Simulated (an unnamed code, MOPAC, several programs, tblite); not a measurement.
Energy against volume for Ga2AsP as one 4-atom ordering (R3m) on the zincblende lattice, at fixed shape and fractional coordinates, computed by several methods (PBE and r2SCAN, where shown, with plane waves in the unnamed code); the cell shown is that of r2SCAN. With free coordinates or axes held, a curve is too stiff, and on another method's shape its minimum isn't the method's own volume. Space group R3m (No. 160), trigonal; a = 3.930 Å, c = 19.260 Å in the conventional setting, 21.47 Å³ an atom. P is surrounded by 4 Ga at 2.36–2.39 Å; As is surrounded by 4 Ga at 2.42–2.45 Å; Ga is surrounded by 3 P at 2.39 Å and 1 As at 2.45 Å; Ga is surrounded by 1 P at 2.36 Å and 3 As at 2.42 Å. Values at 0 K without nuclear motion; spin polarisation is off, and the phase may be a hypothetical one. Energies count from each curve's lowest point; fits are third-order Birch-Murnaghan.

```
P As Ga
1.0
     1.96493    1.13445    6.41996
    -1.96493    1.13445    6.41996
     0.00000   -2.26890    6.41996
P As Ga
1 1 2
Direct
  0.99995 0.99995 0.99995
  0.50012 0.50012 0.50012
  0.62739 0.62739 0.62739
  0.12254 0.12254 0.12254
```

PM7 (MOPAC), on the shape of the cell shown, as a cluster of 108 atoms at the zone centre:
```
V (Å³/atom)  E (meV/atom)
     18.890        945.41
     20.178        542.27
     21.466        271.72
     22.754         98.74
     24.042          0.00
```
The lowest point is an end point, so the minimum isn't bracketed.

light PBE (260 eV, its own mesh), on the shape of the cell shown:
```tsv
V (Å³/atom)	E (meV/atom)
19.749	98.35
20.608	46.27
21.466	12.43
22.325	0.00
23.184	8.00
24.042	31.74
```
The points scatter about a smooth fit, as a low cutoff and a light mesh can make them, so no fit is quoted.

**Question.** PBE, on the shape of its own relaxed cell, gives

| V (Å³/atom) | E (meV/atom) |
| --- | --- |
| 20.906 | 19.23 |
| 21.573 | 4.53 |
| 22.241 | 0.00 |
| 22.908 | 4.06 |
| 23.575 | 15.36 |

What equilibrium volume and bulk modulus follow?

**Answer.** V₀ = 22.24 Å³ an atom and B₀ = 69 GPa.

GFN1-xTB (tblite), on the shape of the cell shown, as a cluster of 108 atoms at the zone centre:

| V (Å³/atom) | E (meV/atom) |
| --- | --- |
| 18.890 | 261.85 |
| 20.178 | 119.24 |
| 21.466 | 43.31 |
| 22.754 | 8.61 |
| 24.042 | 0.00 |

The fit gives a pressure derivative B′ of 9.6, outside the usual 2 to 7: a trait of the method or a rough curve, so no modulus is quoted.

r2SCAN, on the shape of its own relaxed cell:
```csv
V (Å³/atom),E (meV/atom)
20.178,21.59
20.822,5.10
21.466,0.00
22.110,4.55
22.754,17.28
```
V₀ = 21.47 Å³ an atom and B₀ = 80 GPa.

Wall time of the runs, where recorded: PBE single point in the unnamed code (11 runs, 4 atoms), 1.3 to 4.5 s each on 2 threads; r2SCAN single point in the unnamed code (5 runs, 4 atoms), 9.6 to 11 s each on 2 threads. They ran on Arm Neoverse V1. The hosts were shared, so the times are rough. The unnamed code was a development build.
